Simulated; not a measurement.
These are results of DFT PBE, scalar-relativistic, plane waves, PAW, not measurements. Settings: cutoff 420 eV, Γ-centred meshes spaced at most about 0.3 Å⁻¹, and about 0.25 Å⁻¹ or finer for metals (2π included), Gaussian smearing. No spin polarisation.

Temperature and zero-point effects are left out.

Compare these two cells of Li2B, each relaxed at this level.

1.

```xyz
3
Lattice="-1.1577 1.1577 5.8807 1.1577 -1.1577 5.8807 1.1577 1.1577 -5.8807" Properties=species:S:1:pos:R:3 pbc="T T T"
Li    0.0000    0.0000    1.5829
Li    0.0000    0.0000   10.1785
B     0.0000    0.0000    5.8807
```

2.

```xyz
6
Lattice="-3.1967 3.1967 1.6311 3.1967 -3.1967 1.6311 3.1967 3.1967 -1.6311" Properties=species:S:1:pos:R:3 pbc="T T T"
Li    1.0136    2.1831    0.0000
Li   -1.0136    2.1831    1.6311
Li    2.1831    1.0136    1.6311
Li    4.2103    1.0136    0.0000
B     0.0000    0.0000    0.8155
B     0.0000    0.0000    2.4466
```

Task: Which is lower in energy, and by how much?

Result: Cell 2 is lower, by 0.38 eV/atom. Cell 1 has space group I4/mmm (No. 139), 10.5 Å³/atom and no gap on its mesh; cell 2 has space group I4/mcm (No. 140), 11.1 Å³/atom and no gap. Counting B atoms around Li (those within 1.25 times the shortest such distance or 1.15 times the sum of covalent radii; the shortest distance is added where it is long for a bond), cell 1 has Li 4 and cell 2 has Li 4 from 2.5 Å. Cell 2 holds B–B chains (shortest 1.63 Å); in cell 1 the shortest B–B distance is 2.32 Å. The lower one is the more open, so pressure narrows the difference. Even the lower one lies +0.04 eV/atom against the reference forms of the elements (uncorrected), so neither is stable at this level. In cell 1, around Li lie 4 B at 2.28 Å and 4 Li at 2.32 Å; B has 8 Li at 2.28 Å and 4 B at 2.32 Å. In cell 2, Li is surrounded by 2 Li at 2.32 Å, 4 B at 2.54 Å, 4 Li at 2.60 Å and 1 Li at 2.87 Å; around B lie 2 B at 1.63 Å and 8 Li at 2.54 Å. Both come from invented guesses.

Cells relaxed within their symmetry can be saddle points.
